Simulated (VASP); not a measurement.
# Ta7N8 (a cell with a defect) in VASP: relaxation of cell and atoms with PBE

Aim: the relaxation of cell and atoms of Ta7N8 (a cell with a defect) with PBE.

All numbers are computed with VASP 6.6.1; they aren't measurements. Logs are shortened: lines on timing, memory, paths and dates and some standing lists are left out, and cuts for length are marked.

### Step 1. The structure

The cell holds a defect, 15 atoms: a = 6.223 Å, b = 6.223 Å, c = 6.223 Å, α = 60.00°, β = 60.00°, γ = 60.00°.

The cell was built by a generator and needn't be a form met in nature.

### Step 2. Relaxation of cell and atoms, PBE

Input file INCAR:

```
SYSTEM = Ta7N8
ALGO     = Normal         ! electronic algorithm
EDIFF    = 1E-7           ! SCF threshold, eV
EDIFFG   = -0.01          ! ionic threshold
ENCUT    = 600            ! plane-wave cutoff, eV
GGA      = PE             ! functional
IBRION   = 2              ! ionic algorithm
ISIF     = 3              ! what is computed and relaxed
ISMEAR   = 1              ! smearing method
KPAR     = 8            
LASPH    = .TRUE.         ! aspherical terms in the spheres
LCHARG   = .FALSE.        ! write CHGCAR
LREAL    = .FALSE.        ! projectors in reciprocal space
LWAVE    = .FALSE.        ! write WAVECAR
NELM     = 100            ! most SCF steps
NSW      = 60             ! ionic steps
PREC     = Accurate       ! precision mode
SIGMA    = 0.2            ! smearing width, eV
```

Input file KPOINTS:

```
k-points
0
G
  8 8 8
  0 0 0
```

Input file POSCAR:

```
Ta7N8
1.0
    0.0000000000      4.4000000000      4.4000000000
    4.4000000000      0.0000000000      4.4000000000
    4.4000000000      4.4000000000      0.0000000000
Ta N
7 8
Direct
    0.0000000000      0.0000000000      0.5000000000
    0.0000000000      0.5000000000      0.0000000000
    1.0000000000      0.5000000000      0.5000000000
    0.5000000000      0.0000000000      0.0000000000
    0.5000000000      1.0000000000      0.5000000000
    0.5000000000      0.5000000000      0.0000000000
    0.5000000000      0.5000000000      0.5000000000
    0.2500000000      0.2500000000      0.2500000000
    0.2500000000      0.2500000000      0.7500000000
    0.2500000000      0.7500000000      0.2500000000
    0.2500000000      0.7500000000      0.7500000000
    0.7500000000      0.2500000000      0.2500000000
    0.7500000000      0.2500000000      0.7500000000
    0.7500000000      0.7500000000      0.2500000000
    0.7500000000      0.7500000000      0.7500000000
```

Potentials or basis: VASP PAW PBE potentials, release 64 (Ta_pv, N).

On the command line:

```
$ cat potpaw_PBE.64/Ta_pv/POTCAR potpaw_PBE.64/N/POTCAR > POTCAR
$ mpirun -np 8 vasp_std > vasp.out
```

OUTCAR:

```text
SYSTEM = Ta7N8
   EDIFF = 1E-7
   EDIFFG = -0.01
   ENCUT = 600
   GGA = PE
   IBRION = 2
   ISIF = 3
   ISMEAR = 1
   LASPH = .TRUE.
   LREAL = .FALSE.
   NELM = 100
   NSW = 60
   PREC = Accurate

 ion  position               nearest neighbor table
   1  0.000  0.000  0.500-   8 2.20  10 2.20  11 2.20  12 2.20  13 2.20  15 2.20   3 3.11   5 3.11
                             2 3.11   4 3.11   2 3.11   3 3.11   7 3.11   4 3.11   5 3.11   7 3.11
   2  0.000  0.500  0.000-   8 2.20   9 2.20  11 2.20  12 2.20  14 2.20  15 2.20   3 3.11   6 3.11
                             1 3.11   3 3.11   7 3.11   1 3.11   4 3.11   4 3.11   6 3.11   7 3.11
   3  0.000  0.500  0.500-   8 2.20   9 2.20  10 2.20  13 2.20  14 2.20  15 2.20   1 3.11   2 3.11
                             7 3.11   2 3.11   6 3.11   1 3.11   5 3.11   5 3.11   6 3.11   7 3.11
   4  0.500  0.000  0.000-   8 2.20   9 2.20  10 2.20  13 2.20  14 2.20  15 2.20   5 3.11   6 3.11
                             1 3.11   5 3.11   7 3.11   2 3.11   6 3.11   7 3.11   1 3.11   2 3.11
   5  0.500  0.000  0.500-   8 2.20   9 2.20  11 2.20  12 2.20  14 2.20  15 2.20   1 3.11   4 3.11
                             7 3.11   4 3.11   6 3.11   3 3.11   6 3.11   7 3.11   1 3.11   3 3.11
   6  0.500  0.500  0.000-   8 2.20  10 2.20  11 2.20  12 2.20  13 2.20  15 2.20   2 3.11   4 3.11
                             7 3.11   3 3.11   5 3.11   7 3.11   4 3.11   5 3.11   2 3.11   3 3.11
   7  0.500  0.500  0.500-   9 2.20  10 2.20  11 2.20  12 2.20  13 2.20  14 2.20   3 3.11   5 3.11
                             6 3.11   2 3.11   4 3.11   6 3.11   1 3.11   4 3.11   5 3.11   1 3.11
   8  0.250  0.250  0.250-   1 2.20   2 2.20   3 2.20   4 2.20   5 2.20   6 2.20
   9  0.250  0.250  0.750-   2 2.20   3 2.20   4 2.20   5 2.20   7 2.20
  10  0.250  0.750  0.250-   1 2.20   3 2.20   4 2.20   6 2.20   7 2.20
  11  0.250  0.750  0.750-   1 2.20   2 2.20   5 2.20   6 2.20   7 2.20
  12  0.750  0.250  0.250-   1 2.20   2 2.20   5 2.20   6 2.20   7 2.20
  13  0.750  0.250  0.750-   1 2.20   3 2.20   4 2.20   6 2.20   7 2.20
  14  0.750  0.750  0.250-   2 2.20   3 2.20   4 2.20   5 2.20   7 2.20
  15  0.750  0.750  0.750-   1 2.20   2 2.20   3 2.20   4 2.20   5 2.20   6 2.20

  LATTYP: Found a face centered cubic cell.
 ALAT       =     8.8000000000

  Lattice vectors:

 A1 = (   0.0000000000,   4.4000000000,   4.4000000000)
 A2 = (   4.4000000000,   0.0000000000,   4.4000000000)
 A3 = (   4.4000000000,   4.4000000000,   0.0000000000)

Analysis of symmetry for initial positions (statically):
=====================================================================
 Subroutine PRICEL returns:
 Original cell was already a primitive cell.

 Routine SETGRP: Setting up the symmetry group for a
 face centered cubic supercell.

 Subroutine GETGRP returns: Found 48 space group operations
 (whereof 48 operations were pure point group operations)
 out of a pool of 48 trial point group operations.

The static configuration has the point symmetry O_h .

Analysis of symmetry for dynamics (positions and initial velocities):
=====================================================================
 Subroutine PRICEL returns:
 Original cell was already a primitive cell.

 Routine SETGRP: Setting up the symmetry group for a
 face centered cubic supercell.

 Subroutine GETGRP returns: Found 48 space group operations
 (whereof 48 operations were pure point group operations)
 out of a pool of 48 trial point group operations.

The dynamic configuration has the point symmetry O_h .

 Subroutine INISYM returns: Found 48 space group operations
 (whereof 48 operations are pure point group operations),
 and found     1 'primitive' translations

----------------------------------------------------------------------------------------

                                     Primitive cell

  volume of cell :     170.3680

  direct lattice vectors                    reciprocal lattice vectors
     0.000000000  4.400000000  4.400000000    -0.113636364  0.113636364  0.113636364
     4.400000000  0.000000000  4.400000000     0.113636364 -0.113636364  0.113636364
     4.400000000  4.400000000  0.000000000     0.113636364  0.113636364 -0.113636364

  length of vectors
     6.222539674  6.222539674  6.222539674     0.196823955  0.196823955  0.196823955

  position of ions in fractional coordinates (direct lattice)
     0.000000000  0.000000000  0.500000000
     0.000000000  0.500000000  0.000000000
     0.000000000  0.500000000  0.500000000
     0.500000000  0.000000000  0.000000000
     0.500000000  0.000000000  0.500000000
     0.500000000  0.500000000  0.000000000
     0.500000000  0.500000000  0.500000000
     0.250000000  0.250000000  0.250000000
     0.250000000  0.250000000  0.750000000
     0.250000000  0.750000000  0.250000000
[... 36 lines left out ...]
     0.014204545 -0.014204545  0.014204545     0.000000000  0.125000000  0.000000000
     0.014204545  0.014204545 -0.014204545     0.000000000  0.000000000  0.125000000

  Length of vectors
     0.024602994  0.024602994  0.024602994

  Shift w.r.t. Gamma in fractional coordinates (k-lattice)
     0.000000000  0.000000000  0.000000000

 Subroutine IBZKPT returns following result:
 ===========================================

 Found     29 irreducible k-points:

 Following reciprocal coordinates:
            Coordinates               Weight
  0.000000  0.000000  0.000000      1.000000
  0.125000  0.000000  0.000000      8.000000
  0.250000  0.000000  0.000000      8.000000
  0.375000  0.000000  0.000000      8.000000
  0.500000  0.000000  0.000000      4.000000
  0.125000  0.125000  0.000000      6.000000
[... 16 lines left out ...]
  0.500000  0.250000  0.125000     48.000000
 -0.375000  0.250000  0.125000     24.000000
 [... further k-points ...]
   k-points           NKPTS =     29   k-points in BZ     NKDIM =     29   number of bands    NBANDS=     70
   number of dos      NEDOS =    301   number of ions     NIONS =     15
   total plane-waves  NPLWV = 125000
   dimension x,y,z NGX =    50 NGY =   50 NGZ =   50
   dimension x,y,z NGXF=   100 NGYF=  100 NGZF=  100
   ions per type =               7   8
   NGX,Y,Z   is equivalent  to a cutoff of  13.36, 13.36, 13.36 a.u.
   NGXF,Y,Z  is equivalent  to a cutoff of  26.72, 26.72, 26.72 a.u.
 SYSTEM =  Ta7N8
   PREC   = accura    normal or accurate (medium, high low for compatibility)
   ISTART =      0    job   : 0-new  1-cont  2-samecut
   ICHARG =      2    charge: 1-file 2-atom 10-const
   ISPIN  =      1    spin polarized calculation?
   LNONCOLLINEAR =      F non collinear calculations
   LSORBIT =      F    spin-orbit coupling
   LASPH  =      T    aspherical Exc in radial PAW
   ENCUT  =  600.0 eV  44.10 Ry    6.64 a.u.  12.43 12.43 12.43*2*pi/ulx,y,z
   NELM   =    100;   NELMIN=  2; NELMDL= -5     # of ELM steps
   EDIFF  = 0.1E-06   stopping-criterion for ELM
   LREAL  =      F    real-space projection
   EDIFFG = -.1E-01   stopping-criterion for IOM
   NSW    =     60    number of steps for IOM
   IBRION =      2    ionic relax: 0-MD 1-quasi-New 2-CG
   NFREE  =      1    steps in history (QN), initial steepest desc. (CG)
   ISIF   =      3    stress and relaxation
   ISYM   =      2    0-nonsym 1-usesym 2-fastsym
   POTIM  = 0.5000    time-step for ionic-motion
   TEBEG  =    0.0;   TEEND  =   0.0 temperature during run
   PSTRESS=    0.0 pullay stress
   NELECT =     117.0000    total number of electrons
   NUPDOWN=      -1.0000    fix difference up-down
   EMIN   =  10.00;   EMAX   =-10.00  energy-range for DOS
   EFERMI =   0.00;   METHOD = LEGACY
   ISMEAR =     1;   SIGMA  =   0.20  broadening in eV -4-tet -1-fermi 0-gaus
   EFERMI_NEDOS =   21; number of points for ismear=-14 and -15
   IALGO  =     38    algorithm
   IMIX   =      4    mixing-type and parameters
     AMIX     =   0.40;   BMIX     =  1.00
     AMIX_MAG =   1.60;   BMIX_MAG =  1.00
  volume/ion in A,a.u.               =      11.36        76.65
  Fermi-wavevector in a.u.,A,eV,Ry     =   1.444356  2.729436 28.383970  2.086163
  Thomas-Fermi vector in A             =   2.562660
   LORBIT       =      0    0 simple, 1 ext, 2 COOP (PROOUT), +10 PAW based schemes
   GGA     = PE    functional components
   LHFCALC =     F    Hartree Fock is set to
   AEXX    =    0.0000 exact exchange contribution
   IVDW    =     0    specifies the selected vdW correction
   LEPSILON=     F    determine dielectric tensor
   LRPA    =     F    only Hartree local field effects (RPA)
 conjugate gradient relaxation of ions
 non-spin polarized calculation
 Methfessel and Paxton  Order N= 1 SIGMA  =   0.20
  energy-cutoff  :      600.00
  volume of cell :      170.37
 maximum number of plane-waves:      5769
 NGX is ok and might be reduce to    50
   NGX = 25   NGY = 25   NGZ = 25

--------------------------------------- Ionic step        1  -------------------------------------------

 number of electron     117.0000005 magnetization

 Free energy of the ion-electron system (eV)
  ---------------------------------------------------
  ext. energy  EPLUGINS =         0.00000000
  ---------------------------------------------------
  free energy    TOTEN  =      -163.84061951 eV

  energy without entropy =     -163.83371992  energy(sigma->0) =     -163.83831965

------------------------ aborting loop because EDIFF is reached ----------------------------------------

  FORCE on cell =-STRESS in cart. coord.  units (eV):
  Direction    XX          YY          ZZ          XY          YZ          ZX
  --------------------------------------------------------------------------------------
  -------------------------------------------------------------------------------------
  Total       -6.5445395     -6.5445395     -6.5445395     -0.0000000      0.0000000      0.0000000
  in kB      -61.5462576    -61.5462576    -61.5462576     -0.0000000      0.0000000      0.0000000
  external PRESSURE =     -61.5462576 kB  Pullay stress =       0.0000000 kB
[... 232 lines left out ...]
--------------------------------------- Ionic step        6  -------------------------------------------

 number of electron     117.0000012 magnetization

 Free energy of the ion-electron system (eV)
  ---------------------------------------------------
  ext. energy  EPLUGINS =         0.00000000
  ---------------------------------------------------
  free energy    TOTEN  =      -163.92778052 eV

  energy without entropy =     -163.92037341  energy(sigma->0) =     -163.92531148

 E-fermi :   8.2114     XC(G=0): -12.8856

 val. band max:        8.2032562463   @ k =  -0.3750   0.2500   0.1250
 cond. band min:       8.2207279405   @ k =  -0.2500   0.2500   0.0000
 fundamental gap:      0.0174716943
 Fermi energy:         8.2114083152

 k-point     1 :       0.0000    0.0000    0.0000
  band No.  band energies     occupation
      1     -28.4304      2.00000
      2     -28.2185      2.00000
      3     -28.2185      2.00000
      4     -28.2185      2.00000
      5     -28.0250      2.00000
      6     -28.0250      2.00000
[... 1741 lines left out ...]
     69      10.5529     -0.00000
     70      10.8918     -0.00000

 [... further k-points ...]
[... 5 lines left out ...]
  --------------------------------------------------------------------------------------
  -------------------------------------------------------------------------------------
  Total        0.1007865      0.1007865      0.1007865      0.0000000     -0.0000000      0.0000000
  in kB        0.9704677      0.9704677      0.9704677      0.0000000     -0.0000000      0.0000000
  external PRESSURE =       0.9704677 kB  Pullay stress =       0.0000000 kB
[... 30 lines left out ...]
  FREE ENERGIE OF THE ION-ELECTRON SYSTEM (eV)
  ---------------------------------------------------
  free  energy   TOTEN  =      -163.9277805200 eV

  energy  without entropy=     -163.9203734072  energy(sigma->0) =     -163.92531148

 reached required accuracy - stopping structural energy minimisation
```

Run time: 8.8 min. Hardware: 8 MPI ranks of Intel Xeon Platinum 8559C (Emerald Rapids), shared host; peak memory 0.59 GiB.

What came out:

```yaml
Free_energy: -163.9278 eV
Relaxed_volume: 11.09 Å³/atom
Relaxed_cell: a = 6.174 Å, b = 6.174 Å, c = 6.174 Å, α = 60.00°, β = 60.00°, γ = 60.00°
Space_group_after_relaxing_to_0.05_Å: Fm-3m (No. 225)
Energy_gained_by_relaxing: 5.8 meV/atom
Ionic_steps: 6
Pressure_after_relaxing: 0.1 GPa
Largest_force_after_relaxing: 0.004 eV/Å
Band_gap_on_the_k_mesh: none (metal or under the smearing width)
```

Forces on the atoms (eV/Å):
```
Ta   0.000  0.000  0.000
Ta   0.000  0.000  0.000
Ta   0.000  0.000  0.000
Ta   0.000  0.000  0.000
Ta   0.000  0.000  0.000
Ta   0.000  0.000  0.000
Ta   0.000  0.000  0.000
N    0.000  0.000  0.000
N    0.000  0.000 -0.004
N    0.000 -0.004  0.000
N    0.004  0.000  0.000
N   -0.004  0.000  0.000
N    0.000  0.004  0.000
N    0.000  0.000  0.004
N    0.000  0.000  0.000
```

Step by step:
| step | energy change (eV) | largest force (eV/Å) | pressure (GPa) | volume (Å³) |
| --- | --- | --- | --- | --- |
| 1 | 0.0000 | 0.1367 | -6.15 | 170.37 |
| 2 | 0.2396 | 0.5560 | 15.06 | 159.83 |
| 3 | -0.0699 | 0.2662 | 0.07 | 166.89 |
| 4 | -0.0699 | 0.2688 | 0.20 | 166.82 |
| 5 | -0.0833 | 0.1267 | 0.14 | 166.59 |
| 6 | -0.0872 | 0.0039 | 0.10 | 166.39 |

Final structure:
```
Ta N
1.0
     0.00000    4.36550    4.36550
     4.36550    0.00000    4.36550
     4.36550    4.36550    0.00000
Ta N
7 8
Direct
  0.00000 0.00000 0.50000
  0.00000 0.50000 0.00000
  0.00000 0.50000 0.50000
  0.50000 0.00000 0.00000
  0.50000 0.00000 0.50000
  0.50000 0.50000 0.00000
  0.50000 0.50000 0.50000
  0.25000 0.25000 0.25000
  0.24727 0.24727 0.75273
  0.24727 0.75273 0.24727
  0.24727 0.75273 0.75273
  0.75273 0.24727 0.24727
  0.75273 0.24727 0.75273
  0.75273 0.75273 0.24727
  0.75000 0.75000 0.75000
```
